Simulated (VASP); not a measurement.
# K: free atom by spin multiplicity

K, atom in box, 1 atom in the cell. LDA, fixed spin multiplicity; PAW potentials K_sv (LDA set).

Vacuum (Å): 15.

## Input

INCAR.step1:
```
SYSTEM = K
PREC     = Accurate       ! precision mode
ENCUT    = 700            ! plane-wave cutoff, eV
EDIFF    = 1E-5           ! SCF threshold, eV
NELM     = 70             ! most SCF steps
ALGO     = All            ! electronic algorithm
ISMEAR   = 0              ! smearing method
SIGMA    = 0.002          ! smearing width, eV
LREAL    = .False.        ! projectors in reciprocal space
LASPH    = .True.         ! aspherical terms in the spheres
LMAXMIX  = 4              ! l up to which the mixer works
LORBIT   = 11             ! projections on sites
LWAVE    = .False.        ! write WAVECAR
LCHARG   = .False.        ! write CHGCAR
GGA      = CA             ! functional
VOSKOWN  = 1            
ISYM     = 0            
ISPIN    = 2              ! spin polarisation
NBANDS   = 14             ! bands
NUPDOWN  = 1              ! fixed moment
MAGMOM   = 1              ! initial moments
```

INCAR.step2, as INCAR.step1 but for:
```
- NUPDOWN = 1
- MAGMOM = 1
+ NUPDOWN = 3
+ MAGMOM = 3
```

INCAR.step3 changes the same tags again: MAGMOM = 5; NUPDOWN = 5.

KPOINTS:
```
k-points
0
Gamma
  1 1 1
```

POSCAR:
```
K
1.0
   15.0000000000      0.0000000000      0.0000000000
    0.0000000000     15.3000000000      0.0000000000
    0.0000000000      0.0000000000     15.6000000000
K
1
Direct
    0.5000000000      0.5000000000      0.5000000000
```

Commands (each step's output is kept before the next begins):
```
cat potpaw_LDA.64/K_sv/POTCAR > POTCAR
cp INCAR.step1 INCAR
mpirun -np 4 vasp_gam > vasp.out
rm WAVECAR CHG
cp INCAR.step2 INCAR
mpirun -np 4 vasp_gam > vasp.out
rm WAVECAR CHG
cp INCAR.step3 INCAR
mpirun -np 4 vasp_gam > vasp.out
```

## Result

- Unpaired electrons plus one, at the lowest energy: 2
- Energy of the lowest multiplicity (eV, against VASP's reference atom): -0.15

Energy by multiplicity:

| Unpaired electrons plus one | Energy (eV) | Whole occupations |
|---|---|---|
| 2 | 0.000 | yes |
| 4 | 19.594 | yes |
| 6 | 39.286 | yes |

Limits: A fixed number of unpaired electrons doesn't make a pure spin state.

VASP 6.6.1 took 465 s on 4 cores (Intel Xeon 6975P-C (Granite Rapids)), a shared host.
